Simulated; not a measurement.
**HgS and its competing phases**

Theory: DFT PBE, scalar-relativistic, plane waves, PAW. All cells share a 420 eV cutoff and Γ-centred k meshes spaced at most about 0.3 Å⁻¹ (2π included). No spin polarisation.

Energies over the elements count from the elements' standard structures at the same level, with no fitted energy shifts. The references include crystalline Hg.

All energies are static (0 K, no zero-point motion). No dispersion correction is applied, so the spacing and binding between layers, chains or molecules are poorly described (C2/c, P3_221), and this can change margins and order among such cells. Spin–orbit coupling, which can matter for Hg, is left out. The reference form of S is held partly by dispersion forces, which this level lacks.

The competitors are the elements and 2 reference phases of this chemical system (from databases or known types: HgS, HgS4), relaxed at the same level; other known phases may be missing.

The candidate was reached from: 4-connected net, two elements spread over the vertices, changed on relaxing.

```
Hg S
1.0
     3.82384   -2.27263    0.00000
     3.82384    2.27263    0.00000
    -2.79040    0.00000    6.69662
Hg S
2 2
Direct
  0.00000 0.00000 0.50000
  0.00000 0.00000 0.00000
  0.66526 0.33474 0.75000
  0.33474 0.66526 0.25000
```

Question: Where does it stand against these competitors?

Answer: Not the lowest form: another structure of the same formula lies lower. Its formation energy is -0.140 eV/atom. The lowest competing phase at this composition is this:

```json
{"phase": "HgS", "space group": "P3_221 (No. 154)", "source": "Materials Project", "share of atoms": "1.0000", "ΔE_f (eV/atom)": "-0.161"}
```

The candidate lies 21 meV/atom above this phase. The candidate matches no cell in the subsets of the Crystallography Open Database and the Materials Project at hand. That margin is within the range where metastable phases are often made. Checks: no imaginary mode on a 2×2×1 q mesh.
